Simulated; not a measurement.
## MgO: pressure against volume per atom

Density functional stress and forces at fixed atoms, pressure and stress positive in compression, spin-unpolarised plane waves. The results are calculated, by an electronic-structure code.

Cell of the first row (space group F-43m, No. 216):
```
cell vectors (Å)
   0.0000     2.1907     2.1907
   2.1907     0.0000     2.1907
   2.1907     2.1907     0.0000
atoms (fractions of the cell vectors)
Mg  0.00000  0.00000  0.00000
O   0.25000  0.25000  0.25000
```

Settings of every row: periodic directions 3; functional r2SCAN; spin orbit no; potentials PAW; wave cutoff 500 eV; k mesh 10x10x10; smearing width 0 eV.

Limits: the cell comes from a prototype or a list of computed structures and needn't be the stable phase.

| row | volume per atom (Å³) | pressure (GPa) |
| --- | --- | --- |
| 1 | 10.514 | 19.7 |
| 2 | 10.792 | 14.71 |
| 3 | 11.416 | 5.49 |
| 4 | 11.884 | 0.02 |
| 5 | 12.02 | -1.38 |
| 6 | 12.063 | -1.81 |
| 7 | 12.986 | -9.31 |
| 8 | 13.118 | -10.17 |
| 9 | 13.367 | -11.66 |
| 10 | 14.146 | ? |

Question: what pressure should row 10 give?

Worked fit of pressure. Take u = (V_r/V)^(2/3) − 1 with V_r = 12.02 Å³ an atom, which is twice the finite (Eulerian) strain; such expansions in the strain, on which the Birch-Murnaghan equation of state is built, carry the rest volume and the bulk modulus. The shown rows have u = 0.09335, 0.07449, 0.03497, 0.00761, 0, -0.00238, -0.05023, -0.05661, -0.06836. Least squares give pressure = −1.38 + 179.976 × u + 457.36 × u² + 359.4 × u³ GPa; a parabola predicts inner rows, each left out in turn, worse (root mean square 0.035 against 0.0041 GPa). All shown rows lie on it to the printed digit. The pressure vanishes at u = 0.0075, or V = 11.89 Å³ an atom, and there the bulk modulus with atoms relaxed is B = −V dP/dV = (2/3)(1 + u) dP/du = 126 GPa. The withheld row has u = -0.10289, so the fit gives −1.38 + 179.976 × (-0.10289) + 457.36 × (-0.10289)² + 359.4 × (-0.10289)³ = -15.45 GPa.

The calculation gave -15.42 GPa. The fit lies 0.03 GPa (0.085 % of the column's range) below it; its largest miss of a shown row is 0.00 GPa. This row lies beyond the range of the fit.

Run times: 10 timed runs behind this (r2SCAN single point; inputs of 2 atoms) took 1.3 to 5.9 s of wall time each (median 2.5 s), on 2 to 4 threads (processor not recorded). Launch command of the longest: `dft run input.yaml --threads 2 --pin off --max-ram 2211MiB --backend cpu --events-out ev --progress --plain --runs-dir out`. The program was a development build.
